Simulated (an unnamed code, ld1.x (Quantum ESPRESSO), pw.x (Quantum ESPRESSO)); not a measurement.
## boron: does the TM potential hold in the solid?

| Property | Result |
| --- | --- |
| Element | B |
| Generator | ld1.x (Quantum ESPRESSO) 7.5 |
| Type | norm-conserving Troullier–Martins (Kleinman–Bylander form) |
| Functional | PBE |
| Relativity | scalar-relativistic |
| Frozen core | [He] |
| Valence charge | 3 |
| Reference configuration | 2s2 2p1 |
| Partial waves | 2s (bound): rc 1.20 bohr; 2p (bound): rc 3.50 bohr; 3d channel at 0.35 Ry: rc 3.00 bohr |
| Local potential | all-electron potential smoothed inside 1.70 bohr (lloc = -2) |
| Core correction | none |

Atomic tests: cutoffs needed: 21 Ry and 55 Ry (the cutoffs (Ry, on a coarse ladder) from which the occupation-weighted sum of valence levels, in a spherical-Bessel basis at the reference potential, stays within 10 and 1 mRy of its value at 400 Ry); ghost test: no extra level below or beside the all-electron valence levels (s, p, d, f tested) (spherical-Bessel basis up to 400 Ry, 20 bohr box); configuration tests: 1 of 7 tests not solved or not reliable.

Crystal test: diamond B in pw.x 7.5, no spin, 11³ k-points, Fermi–Dirac smearing 0.01 Ry, cutoffs 70/280 Ry. The reference is all-electron LAPW (unnamed code) with the same functional, mesh and smearing; V0 and B0 come from Birch–Murnaghan fits to the pressures at five volumes. Errors are pseudo minus all-electron; Δ is the rms difference of the E(V) curves that follow from these fits, minima aligned, over ±6 % about the mean V0. Mesh and smearing are coarse, so the numbers serve the comparison and aren't converged zero-temperature values; the lattice is a test structure that the element need not adopt.

```json
{"V (Å³/atom)": "7.899", "P all-electron (GPa)": "10.02", "P pseudo (GPa)": "-38.73"}
{"V (Å³/atom)": "8.107", "P all-electron (GPa)": "4.78", "P pseudo (GPa)": "-40.64"}
{"V (Å³/atom)": "8.315", "P all-electron (GPa)": "0.11", "P pseudo (GPa)": "-42.18"}
{"V (Å³/atom)": "8.523", "P all-electron (GPa)": "-4.05", "P pseudo (GPa)": "-43.42"}
{"V (Å³/atom)": "8.731", "P all-electron (GPa)": "-7.77", "P pseudo (GPa)": "-44.40"}
```

All-electron: a0 = 4.053 Å (V0 = 8.32 Å³/atom), B0 = 175.9 GPa.

Pseudopotential: mean pressure error (GPa): -42.49. The pressure does not cross zero within the volumes sampled, so no fit is given. The largest radius (3.50 bohr) exceeds half the bond length (1.66 bohr), so the spheres overlap, which is one possible source of error among others. This is a poor potential for the solid. Atomic configuration tests: 1 of 7 tests not solved or not reliable.

Question: At the middle volume, how do free energy and pressure move when the wave cutoff is lowered (ecutrho kept at four times it)?

Answer:

| cutoff (Ry) | shift of F (meV/atom) | shift of P (GPa) |
| --- | --- | --- |
| 32 | +17.5 | +0.15 |
| 42 | +15.2 | -0.13 |
| 56 | +5.3 | -0.30 |

The run at the middle volume (56 k-points, 7 iterations) took about 4.7 s on one core of a shared host (Neoverse-V2, 192 threads, 742 GiB, load 41).
